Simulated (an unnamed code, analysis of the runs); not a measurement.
# Twisting the rings, from 4,4'-biphenylene with direct metal-carbon ends, rings twisted by 0 degrees, between Ag (111) faces with adatoms

Aim: how does the conductance follow the angle between the two rings?

Main program and level: unnamed code; DFT PBE, plane waves, PAW; transmission of a junction between electrodes.

Report form: the programs' logs are mostly left out.

### Step 1. The starting structure

The cell holds 67 atoms: 47 Ag, 12 C and 8 H. Its edges and angles: a = 8.803 Å, b = 8.803 Å, c = 25.418 Å, α = 90.0°, β = 90.0°, γ = 60.0°. Electrodes: Ag (111) 3x3 face with an adatom; the apex atoms were set 11.377 Å apart; the free molecule is c1ccc(-c2ccccc2)cc1. Regions: lower lead, 28 atoms (28 Ag); bridge, 20 atoms (12 C and 8 H); upper lead, 19 atoms (19 Ag). The structure is stacked along c, and the current runs across the ab planes.

### Step 2. Transmission between the leads, twist 0 degree

The cell is now read as a scatterer between two semi-infinite leads, named by two sites one period apart. The scattering states in its self-consistent potential are matched to the leads' states at each energy. A mesh across the current samples the surface zone of the faces.

The input, input.yaml:

```yaml
crystal:
  lattice:
    - [8.8034794258, 0.0, 0.0]
    - [4.4017397129, 7.6240368244, 0.0]
    - [0.0, 0.0, 25.4178183645]
  atoms:
    - { symbol: Ag, position: [0.833333333, 0.833333333, 0.0] }
    - { symbol: Ag, position: [0.833333333, 0.166666667, 0.0] }
    - { symbol: Ag, position: [0.833333333, 0.5, 0.0] }
    - { symbol: Ag, position: [0.166666667, 0.833333333, 0.0] }
    - { symbol: Ag, position: [0.166666667, 0.166666667, 0.0] }
    - { symbol: Ag, position: [0.166666667, 0.5, 0.0] }
    - { symbol: Ag, position: [0.5, 0.833333333, 0.0] }
    - { symbol: Ag, position: [0.5, 0.166666667, 0.0] }
[... 55 atom lines left out ...]
    - { symbol: Ag, position: [0.722222222, 0.055555556, 0.905735277] }
    - { symbol: Ag, position: [0.055555556, 0.388888889, 0.905735277] }
    - { symbol: Ag, position: [0.055555556, 0.722222222, 0.905735277] }
    - { symbol: Ag, position: [0.055555556, 0.055555556, 0.905735277] }
kpoints:
  mp_grid: { grid: [4, 4, 1] }
scf:
  occupations: { method: fermi_dirac, width: 0.1 }
hamiltonian:
  xc: pbe
output:
  transmission: { leads: [[58, 8]], e_range: [-0.7, 0.7], de: 0.035, kmesh: [4, 4] }
  dos: { projected: true, e_range: [-5, 4] }
  write_potential: true
  write_density: true
  volumetric_format: npy
```

Started as:

```bash
$ dft run input.yaml --threads 16 --pin off --max-ram 61440MiB --backend cuda --events-out ev --progress --plain --runs-dir out --max-vram 78GiB
```

It took 2.3 min on 1 × NVIDIA GB200 with 16 threads of Arm Neoverse V2, shared host; peak memory 16 GiB.

Numbers from this step:

| Item | Value |
| --- | --- |
| energy at zero smearing | -359884.4536 eV |
| transmission at the energy nearest the Fermi level, one spin | 0.006931 |
| step of the lead's Hamiltonian | 75.1 meV |
| conductance of the junction | 0.007361 G₀ |
| conductance of the bulk lead, a 3×3 cell, mean over the mesh | 7.677 G₀ |
| channels of the bulk lead, one spin, mean over the mesh | 7.438 |

Table of transmission, one spin by energy, zero at the Fermi level:

| energy (eV) | transmission, one spin |
| --- | --- |
| -0.700 | 0.0395 |
| -0.665 | 0.0576 |
| -0.595 | 0.252 |
| -0.560 | 0.958 |
| -0.490 | 0.127 |
| -0.455 | 0.0649 |
| -0.420 | 0.0420 |
| -0.350 | 0.0233 |
| -0.315 | 0.0194 |
| -0.280 | 0.0163 |
| -0.210 | 0.0121 |
| -0.175 | 0.0107 |
| -0.105 | 0.00864 |
| -0.070 | 0.00785 |
| -0.035 | 0.00720 |
| 0.000 | 0.00693 |
| 0.035 | 0.00628 |
| 0.070 | 0.00628 |
| 0.105 | 0.0192 |
| 0.175 | 0.00469 |
| 0.210 | 0.00441 |
| 0.280 | 0.00366 |
| 0.315 | 0.00359 |
| 0.350 | 0.00451 |
| 0.420 | 0.0621 |
| 0.455 | 0.0880 |
| 0.490 | 0.00319 |
| 0.560 | 0.00205 |
| 0.595 | 0.00201 |
| 0.665 | 0.00195 |
| 0.700 | 0.00193 |

Open channels of the lead, one spin against energy, zero at the Fermi level:

| energy (eV) | open channels of the lead, one spin |
| --- | --- |
| -0.700 | 5.69 |
| -0.665 | 5.69 |
| -0.595 | 5.69 |
| -0.560 | 5.69 |
| -0.490 | 6.06 |
| -0.455 | 6.81 |
| -0.420 | 6.81 |
| -0.350 | 6.81 |
| -0.315 | 7.56 |
| -0.280 | 7.56 |
| -0.210 | 7.69 |
| -0.175 | 7.69 |
| -0.105 | 7.69 |
| -0.070 | 7.69 |
| -0.035 | 7.69 |
| 0.000 | 7.44 |
| 0.035 | 7.69 |
| 0.070 | 7.69 |
| 0.105 | 7.69 |
| 0.175 | 7.69 |
| 0.210 | 7.69 |
| 0.280 | 7.69 |
| 0.315 | 7.31 |
| 0.350 | 7.31 |
| 0.420 | 7.31 |
| 0.455 | 7.31 |
| 0.490 | 7.31 |
| 0.560 | 7.31 |
| 0.595 | 7.31 |
| 0.665 | 7.31 |
| 0.700 | 7.31 |

The planar mean of the electrostatic potential energy, less the Fermi level oscillates, so the rows of the table below give means over windows of 1 Å about each position, cut where the curve ends. Its maxima inside the range that stand out by 2 % of the span (Å: eV): 1.1: 1.07, 3.7: 0.992, 8.2: 4.58, 10.6: 4.17, 12.7: 4.40, 14.8: 4.17, 17.1: 4.60, 21.7: 0.992, 24.3: 1.07. Its minima: 2.4: -12.1, 4.7: -11.6, 9.6: 2.04, 11.6: 2.05, 14.0: 2.06, 15.8: 2.04, 20.6: -11.9, 23.2: -11.7.

The planar mean of the electrostatic potential energy, less the Fermi level by z; means over each step:

| z (Å) | planar mean of the electrostatic potential energy, less the Fermi level (eV) |
| --- | --- |
| 0 | -10.1 |
| 1 | -1.40 |
| 2 | -7.90 |
| 3 | -5.56 |
| 4 | -3.22 |
| 5 | -9.47 |
| 6 | 1.28 |
| 7 | 2.89 |
| 8 | 4.22 |
| 9 | 3.19 |
| 10 | 2.78 |
| 11 | 2.98 |
| 12 | 2.94 |
| 13 | 3.76 |
| 14 | 2.36 |
| 15 | 3.45 |
| 16 | 2.41 |
| 17 | 4.28 |
| 18 | 3.35 |
| 19 | 2.62 |
| 20 | -4.97 |
| 21 | -7.92 |
| 22 | -1.57 |
| 23 | -10.0 |
| 24 | -1.72 |
| 25 | -6.38 |

By hand: the program gives 8.4970 × 10^11 S/m² over the cell's cross-section of 67.12 Å² = 6.712 × 10^-19 m², so one cell conducts 5.703 × 10^-7 S. Divided by G0 = 2e²/h = 7.748 × 10^-5 S this is 0.00736 G0, a resistance of 1753 kΩ.

The conductance is 0.00736 G₀. The value hangs on where a semilocal functional puts the molecule's levels, which is known only roughly. The lead's Hamiltonian steps by 75.1 meV, which the program calls too much for a lead. The largest term of the program's error estimate is 82 %, from the steps of its leads' Hamiltonians or their offsets.

### Step 3. Conductance and thermopower from T(E)

This step: Landauer integrals over the computed T(E), interpolated linearly between its energies (analysis of the runs above).

Conductance and thermopower are moments of T(E) over the thermal window; sliding the window along E stands for a gate that leaves T(E) rigid.

Numbers from this step:

```yaml
conductance_at_300_k_interpolated_from_t_e: 0.007643 G₀
thermopower_at_300_k: -25.24 μV/K
lorenz_number_over_l0: 1.530
```

T(E) held rigid; rough near sharp steps of T(E). The conductance at 300 K by shift of the leads' level:

| shift of the leads' level (eV) | conductance at 300 K (G₀) |
| --- | --- |
| -0.350 | 0.0275 |
| -0.300 | 0.0193 |
| -0.250 | 0.0149 |
| -0.200 | 0.0121 |
| -0.150 | 0.0101 |
| -0.100 | 0.00870 |
| -0.050 | 0.00775 |
| 0.000 | 0.00764 |
| 0.050 | 0.0107 |
| 0.100 | 0.0215 |
| 0.150 | 0.0253 |
| 0.200 | 0.0120 |
| 0.250 | 0.00564 |
| 0.300 | 0.00555 |
| 0.350 | 0.0123 |

T(E) held rigid; rough near sharp steps of T(E). The thermopower at 300 K by shift of the leads' level:

| shift of the leads' level (eV) | thermopower at 300 K (μV/K) |
| --- | --- |
| -0.350 | 79.7 |
| -0.300 | 50.2 |
| -0.250 | 36.2 |
| -0.200 | 29.0 |
| -0.150 | 24.4 |
| -0.100 | 19.6 |
| -0.050 | 9.02 |
| 0.000 | -25.2 |
| 0.050 | -86.8 |
| 0.100 | -62.0 |
| 0.150 | 36.3 |
| 0.200 | 120 |
| 0.250 | 69.7 |
| 0.300 | -79.8 |
| 0.350 | -151 |

The two levels move by half the bias each and T(E) is held rigid. The current from the zero-bias T(E) by bias:

| bias (V) | current from the zero-bias T(E) (μA) |
| --- | --- |
| 0.000 | 0 |
| 0.100 | 0.0631 |
| 0.200 | 0.155 |
| 0.300 | 0.290 |
| 0.400 | 0.405 |
| 0.500 | 0.488 |
| 0.600 | 0.574 |
| 0.700 | 0.694 |
| 0.800 | 0.917 |

By hand, Mott's formula: S = −(π²k²T/3e) d ln T/dE, and π²k²T/3e = 7.33 μV/K × eV at 300 K. The computed T is 0.00785 at -0.070 eV and 0.00628 at +0.070 eV, so d ln T/dE ≈ -1.59 per eV and S ≈ 11.7 μV/K, against -25.2 from the integrals. The signs differ: ln T is not straight over the thermal window, so the sign is not firm.

The thermopower is -25.2 μV/K. The Lorenz ratio is 1.53, where the Wiedemann-Franz law gives 1. These values rest on a semilocal level alignment and on the mesh across the current. Moving the level by up to 0.1 eV either way gives -87 to 20 μV/K.

### Step 4. The open system, twist 20 degree

This step: DFT PBE, plane waves, PAW; transmission of a junction between electrodes (unnamed code).

One ring is turned to 20°, with its anchor, and the junction is built anew at the same bond lengths.

Edit input.yaml of step 2 so:

```diff
@@ -34,22 +34,22 @@
     - { symbol: Ag, position: [0.5, 0.5, 0.27619564] }
-    - { symbol: C, position: [0.500000775, 0.499999855, 0.360099379] }
-    - { symbol: C, position: [0.657820842, 0.428354976, 0.387559102] }
-    - { symbol: C, position: [0.657688667, 0.428482441, 0.442545408] }
-    - { symbol: C, position: [0.500001476, 0.499999072, 0.471036746] }
-    - { symbol: C, position: [0.342313668, 0.571517485, 0.442545526] }
-    - { symbol: C, position: [0.342181099, 0.571645578, 0.387559225] }
-    - { symbol: C, position: [0.500001439, 0.499998127, 0.52896311] }
[... 30 atom lines left out ...]
+    - { symbol: H, position: [0.758977399, 0.466433254, 0.633728304] }
+    - { symbol: H, position: [0.241025512, 0.53356399, 0.633727829] }
+    - { symbol: H, position: [0.240341334, 0.53268328, 0.536758814] }
     - { symbol: Ag, position: [0.5, 0.5, 0.72380436] }
```

Run time: 2.7 min. Hardware: 1 × NVIDIA GB200 with 16 threads; peak memory 16 GiB.

The conductance is 0.00473 G₀. The conductance is 0.64 times that of the last run that gave one. The lead's Hamiltonian steps by 75.4 meV, which the program calls too much for a lead. The largest term of the program's error estimate is 85 %, from the steps of its leads' Hamiltonians or their offsets.

### Step 5. Landauer integrals

This step: Landauer integrals over the computed T(E), interpolated linearly between its energies (analysis of the runs above).

Numbers from this step:

| Quantity | Value |
| --- | --- |
| conductance at 300 K, interpolated from T(E) | 0.004553 G₀ |
| thermopower at 300 K | -10.76 μV/K |
| Lorenz number over L0 | 1.346 |

The thermopower is -10.8 μV/K. The Lorenz ratio is 1.35, where the Wiedemann-Franz law gives 1. These values rest on a semilocal level alignment and on the mesh across the current. Moving the level by up to 0.1 eV either way gives -57 to 19 μV/K.

### Step 6. The open system, twist 40 degree

This step: DFT PBE, plane waves, PAW; transmission of a junction between electrodes (unnamed code).

One ring is turned to 40°, with its anchor, and the junction is built anew at the same bond lengths.

Edit input.yaml of step 4 so:

```diff
@@ -34,22 +34,22 @@
     - { symbol: Ag, position: [0.5, 0.5, 0.27619564] }
-    - { symbol: C, position: [0.500001085, 0.499999823, 0.360099379] }
-    - { symbol: C, position: [0.657821254, 0.428354933, 0.387559048] }
-    - { symbol: C, position: [0.657689282, 0.428482377, 0.442545354] }
-    - { symbol: C, position: [0.500002196, 0.499998996, 0.471036746] }
-    - { symbol: C, position: [0.342314284, 0.571517421, 0.44254558] }
-    - { symbol: C, position: [0.342181511, 0.571645535, 0.387559279] }
-    - { symbol: C, position: [0.500002374, 0.499998029, 0.52896311] }
[... 30 atom lines left out ...]
+    - { symbol: H, position: [0.705476874, 0.564107278, 0.633728345] }
+    - { symbol: H, position: [0.294526898, 0.435890359, 0.633727788] }
+    - { symbol: H, position: [0.294367183, 0.434618446, 0.536758773] }
     - { symbol: Ag, position: [0.5, 0.5, 0.72380436] }
```

Elapsed: 2.9 min, on 1 × NVIDIA GB200 with 16 threads; peak memory 17 GiB.

The conductance is 0.00142 G₀. The conductance is 0.30 times that of the last run that gave one. The lead's Hamiltonian steps by 75.6 meV, which the program calls too much for a lead. The largest term of the program's error estimate is 392 %, from the steps of its leads' Hamiltonians or their offsets.

### Step 7. Transmission between the leads, twist 60 degree

One ring is turned to 60°, with its anchor, and the junction is built anew at the same bond lengths.

Edit input.yaml of step 6 so:

```diff
@@ -4,3 +4,3 @@
     - [4.4017397129, 7.6240368244, 0.0]
-    - [0.0, 0.0, 25.4178183645]
+    - [0.0, 0.0, 25.4178183644]
   atoms:
@@ -34,22 +34,22 @@
     - { symbol: Ag, position: [0.5, 0.5, 0.27619564] }
-    - { symbol: C, position: [0.500001328, 0.499999909, 0.360099379] }
-    - { symbol: C, position: [0.657821576, 0.428355046, 0.387559004] }
-    - { symbol: C, position: [0.657689764, 0.428482547, 0.442545311] }
-    - { symbol: C, position: [0.500002761, 0.499999196, 0.471036746] }
-    - { symbol: C, position: [0.342314766, 0.571517591, 0.442545623] }
-    - { symbol: C, position: [0.342181833, 0.571645649, 0.387559322] }
-    - { symbol: C, position: [0.500003106, 0.499998288, 0.52896311] }
[... 30 atom lines left out ...]
+    - { symbol: H, position: [0.627192845, 0.654049073, 0.633728362] }
+    - { symbol: H, position: [0.372811411, 0.345949352, 0.633727772] }
+    - { symbol: H, position: [0.373195466, 0.344439706, 0.536758757] }
     - { symbol: Ag, position: [0.5, 0.5, 0.72380436] }
```

It took 2.6 min on 1 × NVIDIA GB200 with 16 threads; peak memory 16 GiB.

The conductance is 0.00104 G₀. The conductance is 0.73 times that of the last run that gave one. The lead's Hamiltonian steps by 75.8 meV, which the program calls too much for a lead. The largest term of the program's error estimate is 435 %, from the steps of its leads' Hamiltonians or their offsets.

### Step 8. The open system, twist 75 degree

One ring is turned to 75°, with its anchor, and the junction is built anew at the same bond lengths.

Edit input.yaml of step 7 so:

```diff
@@ -34,22 +34,22 @@
     - { symbol: Ag, position: [0.5, 0.5, 0.27619564] }
-    - { symbol: C, position: [0.500001475, 0.500000102, 0.360099379] }
-    - { symbol: C, position: [0.657821771, 0.428355303, 0.387558977] }
-    - { symbol: C, position: [0.657690054, 0.428482931, 0.442545283] }
-    - { symbol: C, position: [0.500003101, 0.499999645, 0.471036746] }
-    - { symbol: C, position: [0.342315056, 0.571517975, 0.442545651] }
-    - { symbol: C, position: [0.342182028, 0.571645906, 0.38755935] }
-    - { symbol: C, position: [0.500003548, 0.499998871, 0.52896311] }
[... 30 atom lines left out ...]
+    - { symbol: H, position: [0.557813844, 0.709831928, 0.633728357] }
+    - { symbol: H, position: [0.442190491, 0.29016729, 0.633727777] }
+    - { symbol: H, position: [0.44295545, 0.288598117, 0.536758762] }
     - { symbol: Ag, position: [0.5, 0.5, 0.72380436] }
```

The job ended after 2.9 min (1 × NVIDIA GB200 with 16 threads; peak memory 16 GiB; 22 min of CPU time).

Table of transmission, one spin by energy, zero at the Fermi level:

energy (eV), transmission, one spin and a bar:
```
   -0.700     0.0431 ##############################
   -0.665     0.0396 ############################
   -0.630     0.0353 #########################
   -0.595     0.0307 #####################
   -0.560     0.0262 ##################
   -0.525     0.0220 ###############
   -0.490     0.0185 #############
   -0.420     0.0128 #########
   -0.385     0.0104 #######
   -0.350     0.0085 ######
   -0.315     0.0070 #####
   -0.280     0.0056 ####
   -0.245     0.0046 ###
   -0.210     0.0037 ###
   -0.175     0.0031 ##
   -0.140     0.0026 ##
   -0.105     0.0021 #
   -0.070     0.0018 #
   -0.035     0.0015 #
    0.000     0.0013 #
    0.035     0.0011 #
    0.070     0.0010 #
    0.105     0.0019 #
    0.140     0.0029 ##
    0.175     0.0006 
    0.210     0.0005 
    0.245     0.0005 
    0.280     0.0004 
    0.315     0.0004 
    0.350     0.0004 
    0.385     0.0006 
    0.420     0.0032 ##
    0.455     0.0037 ##
    0.490     0.0002 
    0.525     0.0002 
    0.560     0.0002 
    0.595     0.0001 
    0.630     0.0001 
    0.665     0.0001 
    0.700     0.0001
```

The conductance is 0.00161 G₀; the transmission at the nearest energy alone would give 0.00126 G₀, so T(E) varies within the thermal window. The conductance is 1.6 times that of the last run that gave one. The lead's Hamiltonian steps by 75.8 meV, which the program calls too much for a lead. The largest term of the program's error estimate is 371 %, from the steps of its leads' Hamiltonians or their offsets.

(Continued in part 2 of 2.)

[Logs are printed without paths, hosts, clocks, repeated set-up lines and the standing remarks that a program may print on its own settings, such as how far it seeks lower states.]

[Hosts, paths, dates, database ids (printed as entryN), source tags and the programs' standing remarks are cut or masked in the printed files.]
